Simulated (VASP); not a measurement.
MgSe, 12 atoms in the cell. The cell holds a slab with vacuum, 12 atoms: a = 3.807 Å, b = 3.807 Å, c = 27.460 Å, α = 90.00°, β = 90.00°, γ = 90.00°. The cell was built by a generator and needn't be a form met in nature.

```yaml
Program: VASP 6.6.1
Task: relaxation of the atoms
Functional: LDA
Potentials_or_basis: VASP PAW LDA potentials, release 64 (Mg, Se)
Cutoff: 520 eV
k_mesh: 7 × 7 × 1
Occupations: gaussian, width 0.03 eV
Spin: no spin polarisation
Dipole_correction: yes
Further_INCAR_settings: ALGO = Normal; EDIFF = 1e-06; IBRION = 2; EDIFFG = -0.01; NSW = 90
```

Potentials or basis: VASP PAW LDA potentials, release 64 (Mg, Se).

Launch:

```bash
$ cat potpaw_LDA.64/Mg/POTCAR potpaw_LDA.64/Se/POTCAR > POTCAR
$ mpirun -np 4 vasp_std > vasp.out
```

Hardware: 4 MPI ranks on Intel(R) Xeon(R) 6975P-C (Granite Rapids) (shared host).

Estimate the wall time of this run.

Wall time 4.5 min on 4 MPI ranks on Intel(R) Xeon(R) 6975P-C (Granite Rapids), with other jobs on the host, peak memory 0.38 GiB a rank. Counts: scf iterations 114, k points 10, ion steps 11.
